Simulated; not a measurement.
AlInAs2, ordered on the zincblende lattice (P-4m2) with 4 atoms a cell (r2SCAN geometry), in the program:

```cif
data_structure
_symmetry_space_group_name_H-M 'P 1'
_symmetry_Int_Tables_number 1
_cell_length_a 4.1608
_cell_length_b 4.1608
_cell_length_c 5.8893
_cell_angle_alpha 90.000
_cell_angle_beta 90.000
_cell_angle_gamma 90.000
_cell_volume 101.96
loop_
_atom_site_label
_atom_site_type_symbol
_atom_site_fract_x
_atom_site_fract_y
_atom_site_fract_z
_atom_site_occupancy
Al1 Al 0.00000 0.00000 0.00000 1
As1 As 0.00000 0.50000 0.22853 1
In1 In 0.50000 0.50000 0.50000 1
As2 As 0.50000 0.00000 0.77147 1
```

G0W0@PBE with 383 empty bands, a screening cutoff of 140 eV and a 4×4×2 mesh (PAW, contour deformation) gives 1.303 eV over the mesh points, from a PBE gap of 0.674 eV; it sums over 406 bands with 371 plane waves in the screening and a wave cutoff of 420 eV. G0W0 values are finite-basis, finite-mesh values. (Calculated; spin-unpolarised; the phase may be known or hypothetical.)

Problem. Estimate the gap with empty bands 704, screening cutoff 210 eV.

Solution. 1.279 eV (-0.024 eV), from a Kohn-Sham gap of 0.674 eV.

Problem. Estimate the gap with potentials of the kind norm-conserving.

Solution. 1.331 eV (+0.028 eV), from a Kohn-Sham gap of 0.668 eV.

Problem. Estimate the gap with empty bands 165, screening cutoff 80 eV.

Solution. 1.318 eV (+0.015 eV), from a Kohn-Sham gap of 0.674 eV.

Problem. Estimate the gap with starting point r2SCAN.

Solution. 1.584 eV (+0.281 eV), from a Kohn-Sham gap of 1.194 eV.

No spin-orbit coupling is included; it can move band edges with weight on the heavy atoms by tenths of an eV.

With a shallow d shell on the cation, G0W0 converges slowly in bands and cutoff, so these values are in doubt.

Cost: 5 timed runs behind this (inputs of 4 atoms) took 46 s to 16 min of wall time each (median 4.6 min), on 2 threads of Arm Neoverse V1. Launch command: `dft run input.yaml --threads 2 --pin off --max-ram 3686MiB --backend cpu --events-out ev --progress --plain --runs-dir out`. The hosts were shared, and the program was a development build.
